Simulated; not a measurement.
# Cu started in the widest void in zincblende AlP, 65 atoms, charge +1

Theory: DFT, PBEsol, PAW, plane waves.

Command:

```sh
dft run in.yaml --threads 8 --pin off --max-ram 118750MiB --runs-dir r --events-out ev --progress --plain --backend cuda --devices 0, --max-vram 170GiB
```

The input less its lattice and atoms:

```yaml
crystal:
  symmetry: { detect: false }
kpoints:
  mp_grid: { grid: [1, 1, 1], shift: [0.25, 0.25, 0.25] }
hamiltonian:
  xc: pbesol
total_charge: 1
scf:
  occupations: { method: fermi_dirac, width: 0.01 }
relax:
  f_tol: 0.03
  max_steps: 80
  escape_saddle: false
  adjacent_minimum: "off"
output:
  forces: true
  eigenvalues: true
  populations: true
  charged_corrections: { epsilon: 9.8 }
```

Start:

```
Al P Cu
1.0
    10.94000    0.00000    0.00000
     0.00000   10.94000    0.00000
     0.00000    0.00000   10.94000
Al P Cu
32 32 1
Direct
  0.99878 0.00053 0.00288
  0.99997 0.00191 0.50176
  0.00204 0.50090 0.99671
  0.99959 0.49978 0.50018
  0.50009 0.00135 0.00208
  0.50173 0.99999 0.49977
  0.49994 0.49776 0.00283
  0.49964 0.50205 0.50101
  0.25185 0.24847 0.99844
  0.25047 0.24744 0.50067
  0.24749 0.74830 0.99746
  0.25247 0.75205 0.49789
  0.74836 0.25267 0.00077
  0.74894 0.25147 0.49914
  0.75137 0.74951 0.00114
  0.74958 0.75130 0.49860
  0.24903 0.00223 0.24915
  0.24997 0.99843 0.75128
  0.25413 0.49952 0.25072
  0.25009 0.49851 0.75096
  0.74907 0.00262 0.25089
  0.74798 0.00328 0.74918
  0.75214 0.49976 0.24685
  0.74823 0.50039 0.75096
  0.99789 0.24964 0.25250
  0.99722 0.24958 0.74772
  0.00351 0.74845 0.25051
  0.00238 0.75162 0.74891
  0.50051 0.25372 0.25078
  0.50243 0.24953 0.74860
  0.49853 0.75124 0.24940
  0.50029 0.74894 0.74870
  0.13037 0.12553 0.12592
  0.12530 0.12189 0.62423
  0.12633 0.62434 0.12120
  0.12249 0.62724 0.62788
  0.62570 0.12564 0.12441
  0.62289 0.12451 0.62547
  0.62247 0.62311 0.12664
  0.62392 0.62393 0.62659
  0.37130 0.37746 0.12448
  0.37453 0.37744 0.62291
  0.37779 0.87357 0.12915
  0.37922 0.87231 0.62571
  0.87639 0.37611 0.12386
  0.87710 0.37546 0.62174
  0.87484 0.87617 0.12725
  0.87439 0.87528 0.62606
  0.37426 0.12428 0.37805
  0.37578 0.12307 0.87326
  0.37364 0.62752 0.37718
  0.37818 0.62437 0.87637
  0.87365 0.11830 0.37230
  0.87438 0.12479 0.87555
  0.87728 0.62544 0.37375
  0.87733 0.62769 0.87184
  0.12469 0.37521 0.37397
  0.12729 0.37299 0.87393
  0.12220 0.87556 0.37619
  0.12516 0.87477 0.87761
  0.62484 0.37596 0.37611
  0.62362 0.36985 0.87538
  0.62808 0.87497 0.37418
  0.62345 0.87682 0.87438
  0.37616 0.37433 0.37354
```

Steps:

| step | energy less the first (eV) | largest force component (eV/Å) |
| --- | --- | --- |
| start | 0.000 | 1.560 |
| 1 | -0.817 | 0.618 |
| 2 | -0.941 | 0.037 |
| 3 | -0.942 | 0.024 |

A structure on the way, about -0.82 eV from the start:

```xyz
65
Lattice="10.9400 0.0000 0.0000 0.0000 10.9400 0.0000 0.0000 0.0000 10.9400" Properties=species:S:1:pos:R:3 pbc="T T T"
Al   10.9264   10.9271    0.0031
Al   10.9275   10.9309    5.4689
Al    0.0064    5.4706   10.9294
Al    0.0088    5.4782    5.4875
Al    5.4672   10.9290   10.9333
Al    5.4838    0.0065    5.4806
Al    5.4764    5.4817    0.0127
Al    5.5166    5.5290    5.5248
Al    2.7217    2.7173   10.9333
Al    2.6938    2.6647    5.5231
Al    2.7228    8.1988   10.9194
Al    2.7396    8.2046    5.4641
Al    8.2054    2.7456   10.9307
Al    8.1967    2.7405    5.4741
Al    8.2184    8.2118   10.9372
Al    8.2242    8.2333    5.4585
Al    2.7131    0.0089    2.7110
Al    2.7359   10.9238    8.2248
Al    2.7179    5.5036    2.6929
Al    2.7289    5.4706    8.2061
Al    8.2150    0.0058    2.7453
Al    8.2013    0.0059    8.2145
Al    8.2203    5.4880    2.7127
Al    8.2151    5.4773    8.2199
Al    0.0018    2.7339    2.7355
Al   10.9184    2.7332    8.2079
Al    0.0025    8.2085    2.7468
Al    0.0080    8.2011    8.1977
Al    5.5237    2.7037    2.6975
Al    5.4936    2.7288    8.1992
Al    5.4689    8.2188    2.7094
Al    5.4670    8.2169    8.2045
P     1.3718    1.3646    1.3618
P     1.3306    1.3186    6.8652
P     1.3477    6.8633    1.3411
P     1.3691    6.8489    6.8511
P     6.8648    1.3395    1.3377
P     6.8427    1.3675    6.8451
P     6.8402    6.8382    1.3665
P     6.8771    6.8742    6.8722
P     4.0934    4.1076    1.3771
P     4.1036    4.1111    6.8087
P     4.1051    9.5685    1.3788
P     4.1114    9.5648    6.8331
P     9.5731    4.1052    1.3673
P     9.5824    4.1036    6.8240
P     9.5709    9.5750    1.3744
P     9.5741    9.5786    6.8547
P     4.0930    1.3751    4.1106
P     4.1033    1.3722    9.5681
P     4.1074    6.8332    4.1071
P     4.1152    6.8351    9.5704
P     9.5672    1.3618    4.0903
P     9.5738    1.3649    9.5768
P     9.5854    6.8319    4.1081
P     9.5858    6.8442    9.5741
P     1.3911    4.0999    4.1079
P     1.3775    4.0967    9.5669
P     1.3698    9.5723    4.1040
P     1.3652    9.5646    9.5786
P     6.8243    4.1161    4.1056
P     6.8322    4.0933    9.5758
P     6.8417    9.5765    4.1011
P     6.8390    9.5732    9.5732
Cu    4.1175    4.0862    4.0848
```

End:

```
Al P Cu
1.0
    10.94000    0.00000    0.00000
     0.00000   10.94000    0.00000
     0.00000    0.00000   10.94000
Al P Cu
32 32 1
Direct
  0.00000 0.99982 0.99973
  0.99861 0.99860 0.49861
  0.99856 0.49868 0.99849
  0.00109 0.50045 0.50039
  0.49877 0.99836 0.99825
  0.50059 0.00111 0.50042
  0.50057 0.50045 0.00106
  0.50731 0.50752 0.50747
  0.24955 0.24947 0.00071
  0.24348 0.24349 0.50676
  0.25094 0.75124 0.99864
  0.24979 0.74940 0.50049
  0.75161 0.25079 0.99844
  0.74933 0.24979 0.50050
  0.75020 0.75004 0.00006
  0.75182 0.75170 0.49905
  0.24956 0.00072 0.24945
  0.25091 0.99867 0.75114
  0.24332 0.50682 0.24335
  0.24980 0.50050 0.74940
  0.75157 0.99844 0.25073
  0.75022 0.00010 0.75004
  0.74930 0.50053 0.24978
  0.75178 0.49899 0.75165
  0.00065 0.24951 0.24944
  0.99892 0.25080 0.75107
  0.99885 0.75114 0.25070
  0.00017 0.75009 0.75006
  0.50766 0.24257 0.24259
  0.50056 0.24979 0.74939
  0.50059 0.74942 0.24976
  0.49920 0.75161 0.75157
  0.12480 0.12481 0.12478
  0.12112 0.12090 0.62856
  0.12105 0.62866 0.12076
  0.12519 0.62534 0.62533
  0.62938 0.12036 0.12031
  0.62542 0.12515 0.62540
  0.62542 0.62541 0.12511
  0.63010 0.62986 0.62984
  0.37526 0.37481 0.12813
  0.37553 0.37547 0.62234
  0.37512 0.87501 0.12594
  0.37533 0.87527 0.62423
  0.87495 0.37508 0.12599
  0.87534 0.37518 0.62423
  0.87537 0.87494 0.12479
  0.87541 0.87532 0.62549
  0.37527 0.12812 0.37476
  0.37508 0.12598 0.87493
  0.37548 0.62236 0.37537
  0.37533 0.62428 0.87522
  0.87494 0.12602 0.37499
  0.87539 0.12491 0.87489
  0.87534 0.62430 0.37516
  0.87536 0.62552 0.87521
  0.12801 0.37496 0.37492
  0.12605 0.37502 0.87496
  0.12604 0.87497 0.37497
  0.12508 0.87508 0.87502
  0.62212 0.37530 0.37525
  0.62440 0.37520 0.87528
  0.62442 0.87530 0.37519
  0.62570 0.87517 0.87513
  0.37665 0.37424 0.37393
```

The calculation finished and met its thresholds.

Time: 2.9 s of wall time on one NVIDIA GB200 with 8 processor threads, on a host shared with other runs; peak host memory 1.8 GiB.

(1) How much energy did the relaxation gain, and which atom moved most?

Answers

(1) 0.94 eV in 3 steps, from a start with small random displacements (neighbours that lie too close to an added atom are first pushed off); atom 29 (Al) moved 0.17 Å, the median atom 0.04 Å (drift of the whole cell removed).
